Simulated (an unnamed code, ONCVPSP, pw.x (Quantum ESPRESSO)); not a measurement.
## Equation-of-state test of one ONCV potential (rubidium)

```json
{"Element": "Rb", "Generator": "ONCVPSP 4.0.1.1 (patched build)", "Type": "optimised norm-conserving Vanderbilt (ONCV)", "Functional": "PBE", "Relativity": "scalar-relativistic", "Frozen core": "[Ar] 3d10", "Valence charge": "9", "Reference configuration": "4s2 4p6 5p1", "Partial waves": "4s: rc 2.25 bohr, ncon 4, nbas 7, qcut 5.2 1/bohr, 2 projectors, debl 3.8 Ha; 4p+5p: rc 3.00 bohr, ncon 4, nbas 8, qcut 3.8 1/bohr, 2 projectors; d scattering state at 0.03 Ha: rc 3.10 bohr, ncon 4, nbas 8, qcut 3.7 1/bohr, 2 projectors, debl 1 Ha", "Local potential": "polynomial inside 1.80 bohr (lpopt 5, dvloc0 0 Ha)", "Core correction": "Teter function, fcfact 4.75, rcfact 1.55"}
```

Atomic tests: cutoffs needed: 9.1 Ha and 11 Ha (the cutoffs (Ha) at which the residual kinetic energy of the hardest occupied pseudo-wave falls to 1 and 0.1 mHa per electron); ghost test: no bound ghost flagged; GHOST(+) flagged for s at 174.9 eV; largest excitation error: +3.3 meV (all-electron minus pseudo) for 4s2 4p6 5s1 5p0, out of 4 test configurations.

Crystal test: diamond Rb in pw.x 7.5, no spin, 8³ k-points, Fermi–Dirac smearing 0.01 Ry, cutoffs 50/200 Ry. The reference is all-electron LAPW (unnamed code) with the same functional, mesh and smearing; V0 and B0 come from Birch–Murnaghan fits to the pressures at five volumes. Errors are pseudo minus all-electron; Δ is the rms difference of the E(V) curves that follow from these fits, minima aligned, over ±6 % about the mean V0. Mesh and smearing are coarse, so the numbers serve the comparison and aren't converged zero-temperature values; the lattice is a test structure that the element need not adopt.

```json
{"V (Å³/atom)": "134.625", "P all-electron (GPa)": "0.05", "P pseudo (GPa)": "0.05"}
{"V (Å³/atom)": "138.168", "P all-electron (GPa)": "0.02", "P pseudo (GPa)": "0.02"}
{"V (Å³/atom)": "141.711", "P all-electron (GPa)": "-0.00", "P pseudo (GPa)": "-0.00"}
{"V (Å³/atom)": "145.254", "P all-electron (GPa)": "-0.02", "P pseudo (GPa)": "-0.03"}
{"V (Å³/atom)": "148.797", "P all-electron (GPa)": "-0.04", "P pseudo (GPa)": "-0.05"}
```

All-electron: a0 = 10.418 Å (V0 = 141.33 Å³/atom), B0 = 0.9 GPa.

Pseudopotential: mean pressure error (GPa): -0.00; a0 (Å): 10.412; a0 error (%): -0.06; B0 error (%): +0.2; Δ (meV/atom): 0.1.

At the middle volume, how do free energy and pressure move when the wave cutoff is lowered (ecutrho kept at four times it)?

```
cutoff (Ry)  shift of F (meV/atom)  shift of P (GPa)
         22                  +11.4             -0.09
         30                   +1.4             -0.00
         40                   +0.8             -0.00
```

The run at the middle volume (29 k-points, 9 iterations) took about 3 min on one core of a shared host (Neoverse-N1, 64 threads, 124 GiB, load 59).
